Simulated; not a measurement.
Theory: DFT PBE, scalar-relativistic, plane waves, PAW. Settings: cutoff 420 eV, Γ-centred meshes spaced at most about 0.3 Å⁻¹, and about 0.25 Å⁻¹ or finer for metals (2π included), Gaussian smearing. No spin polarisation.

All energies are static (0 K, no zero-point motion).

Compare these two cells of BaB, each relaxed at this level.

1.

```
CELL_PARAMETERS angstrom
3.68573 0.00000 0.00000
0.00000 3.68573 0.00000
0.00000 0.00000 3.68573
ATOMIC_POSITIONS crystal
Ba 0.00000 0.00000 0.00000
B 0.50000 0.50000 0.50000
```

2.

```
CELL_PARAMETERS angstrom
4.25952 0.00000 0.00000
-2.12976 3.68885 0.00000
0.00000 0.00000 3.63449
ATOMIC_POSITIONS crystal
Ba 0.00000 0.00000 0.50000
B 0.66667 0.33333 0.00000
```

Problem. Which form is favoured at zero pressure, and by what margin per atom?

Solution. Cell 1 is lower, by 158 meV/atom. Cell 1 has the caesium chloride type, space group Pm-3m (No. 221), 25.0 Å³/atom and no gap on its mesh; cell 2 has the tungsten carbide type, space group P-6m2 (No. 187), 28.6 Å³/atom and no gap. Counting B atoms around Ba (those within 1.25 times the shortest such distance or 1.15 times the sum of covalent radii), cell 1 has Ba 8 and cell 2 has Ba 6. The denser one is the lower, and pressure would at first widen the difference. Even the lower one lies +1.04 eV/atom against the reference forms of the elements (uncorrected), so neither is stable at this level. Both come from invented guesses. The lowest form computed isn't among them: it has space group P6_3/mmc (No. 194), 25.9 Å³/atom and lies 0.69 eV/atom below the best shown.

Cells relaxed within their symmetry can be saddle points. Some candidate types were left out of the draw beforehand, so a known form may be missing.
